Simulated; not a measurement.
## A Cs vacancy in cubic perovskite CsCaF3, 39 atoms, charge −1

Computed with DFT, PBEsol, PAW, plane waves.

Command:

```sh
dft run in.yaml --threads 8 --pin off --max-ram 118750MiB --runs-dir r --events-out ev --progress --plain --backend cuda --devices 0,
```

The input less its lattice and atoms:

```yaml
crystal:
  symmetry: { detect: false }
kpoints:
  mp_grid: { grid: [1, 1, 1], shift: [0.25, 0.25, 0.25] }
hamiltonian:
  xc: pbesol
total_charge: -1
scf:
  occupations: { method: fermi_dirac, width: 0.01 }
relax:
  f_tol: 0.03
  max_steps: 80
  escape_saddle: false
  adjacent_minimum: "off"
output:
  forces: true
  eigenvalues: true
  populations: true
  charged_corrections: { epsilon: 8 }
```

Start:

```xyz
39
Lattice="8.9888 0.0000 0.0000 0.0000 8.9888 0.0000 0.0000 0.0000 8.9888" Properties=species:S:1:pos:R:3 pbc="T T T"
Cs    8.9880    0.0084    8.9861
Cs    0.0299    8.9825    4.4928
Cs    0.0260    4.5012    8.9703
Cs    8.9283    4.4825    4.5025
Cs    4.5042    0.0193    0.0131
Cs    4.4585    8.9621    4.4722
Cs    4.4707    4.4966    8.9845
Ca    2.2602    2.2361    2.2333
Ca    2.2447    2.2644    6.7584
Ca    2.2457    6.7474    2.2620
Ca    2.2216    6.7297    6.7486
Ca    6.7423    2.2891    2.2266
Ca    6.7082    2.2429    6.7914
Ca    6.7344    6.7287    2.2093
Ca    6.7277    6.7393    6.7670
F     2.2663    2.2668    8.9530
F     2.2217    2.2547    4.4824
F     2.2676    6.7650    0.0085
F     2.2248    6.7360    4.5031
F     6.7134    2.2603    8.9743
F     6.7222    2.3018    4.4855
F     6.7179    6.7610    8.9758
F     6.7360    6.7602    4.5383
F     0.0055    2.2296    2.2283
F     8.9856    2.2468    6.7552
F     0.0235    6.7619    2.2313
F     8.9748    6.7527    6.7257
F     4.5063    2.2170    2.2785
F     4.4951    2.2388    6.7686
F     4.4728    6.7205    2.2097
F     4.5234    6.7568    6.7445
F     2.2387    8.9646    2.2280
F     2.2707    0.0289    6.7733
F     2.2289    4.5202    2.2377
F     2.2648    4.4794    6.7462
F     6.7362    0.0076    2.2472
F     6.7319    0.0262    6.7224
F     6.7195    4.4965    2.2493
F     6.7198    4.4895    6.7480
```

Steps:

| step | energy less the first (eV) | largest force component (eV/Å) |
| --- | --- | --- |
| start | 0.000 | 1.044 |
| 1 | -0.504 | 0.193 |
| 2 | -0.558 | 0.006 |

A structure on the way, about -0.50 eV from the start:

```
Cs Ca F
1.0
     8.98883    0.00000    0.00000
     0.00000    8.98883    0.00000
     0.00000    0.00000    8.98883
Cs Ca F
7 8 24
Direct
  0.00071 0.00088 0.99981
  0.99549 0.00180 0.50051
  0.00164 0.50001 0.99934
  0.99520 0.49807 0.50094
  0.49836 0.99881 0.99842
  0.50386 0.00033 0.50168
  0.49775 0.50253 0.99845
  0.25138 0.25151 0.25221
  0.25110 0.25228 0.75016
  0.25026 0.74879 0.25121
  0.25044 0.74815 0.74769
  0.74776 0.25325 0.25125
  0.74623 0.25159 0.75157
  0.74713 0.74794 0.24948
  0.74731 0.74927 0.74911
  0.24852 0.25054 0.99921
  0.23490 0.23718 0.49976
  0.24704 0.75238 0.99856
  0.23699 0.76306 0.49985
  0.75026 0.24961 0.99947
  0.76375 0.24136 0.49963
  0.75193 0.75316 0.99959
  0.76275 0.76339 0.50097
  0.99969 0.24741 0.24447
  0.99990 0.24883 0.75523
  0.99970 0.75262 0.24516
  0.00022 0.75235 0.75297
  0.49940 0.23606 0.23896
  0.49969 0.23891 0.76388
  0.49843 0.76048 0.23609
  0.50093 0.76314 0.76193
  0.24722 0.99942 0.24706
  0.24811 0.00121 0.75329
  0.23540 0.50102 0.23503
  0.23899 0.49985 0.76316
  0.75166 0.99961 0.24613
  0.75265 0.00240 0.75273
  0.76027 0.50019 0.23761
  0.76205 0.50061 0.76448
```

End:

```xyz
39
Lattice="8.9888 0.0000 0.0000 0.0000 8.9888 0.0000 0.0000 0.0000 8.9888" Properties=species:S:1:pos:R:3 pbc="T T T"
Cs    8.9839    0.0048    8.9883
Cs    8.9817    0.0047    4.4945
Cs    8.9842    4.4993    8.9879
Cs    8.9805    4.4975    4.4938
Cs    4.4882    0.0046    8.9879
Cs    4.4904    0.0043    4.4945
Cs    4.4875    4.4998    8.9875
Ca    2.2583    2.2681    2.2639
Ca    2.2586    2.2689    6.7242
Ca    2.2581    6.7286    2.2632
Ca    2.2586    6.7290    6.7231
Ca    6.7184    2.2687    2.2635
Ca    6.7186    2.2699    6.7251
Ca    6.7186    6.7286    2.2630
Ca    6.7191    6.7299    6.7243
F     2.2362    2.2429    8.9883
F     2.1511    2.1671    4.4940
F     2.2310    6.7560    8.9873
F     2.1572    6.8322    4.4932
F     6.7414    2.2417    8.9886
F     6.8264    2.1721    4.4942
F     6.7468    6.7587    8.9879
F     6.8216    6.8310    4.4937
F     8.9829    2.2391    2.2300
F     8.9831    2.2425    6.7578
F     8.9828    6.7563    2.2341
F     8.9835    6.7559    6.7518
F     4.4884    2.1635    2.1672
F     4.4887    2.1659    6.8220
F     4.4883    6.8284    2.1606
F     4.4891    6.8323    6.8243
F     2.2308    0.0038    2.2345
F     2.2304    0.0048    6.7530
F     2.1553    4.4984    2.1613
F     2.1590    4.4989    6.8260
F     6.7460    0.0041    2.2370
F     6.7483    0.0057    6.7502
F     6.8200    4.4986    2.1611
F     6.8198    4.5000    6.8278
```

The calculation finished and met its thresholds.

Time: 3.2 s of wall time on one NVIDIA GB300 with 8 processor threads, on a host shared with other runs; peak host memory 1.9 GiB.

Q: How much energy did the relaxation gain, and which atom moved most?

A: 0.56 eV in 2 steps, from a start with small random displacements (the gain also holds any tilting of the ideal host); atom 21 (F) moved 0.17 Å, the median atom 0.04 Å (drift of the whole cell removed).
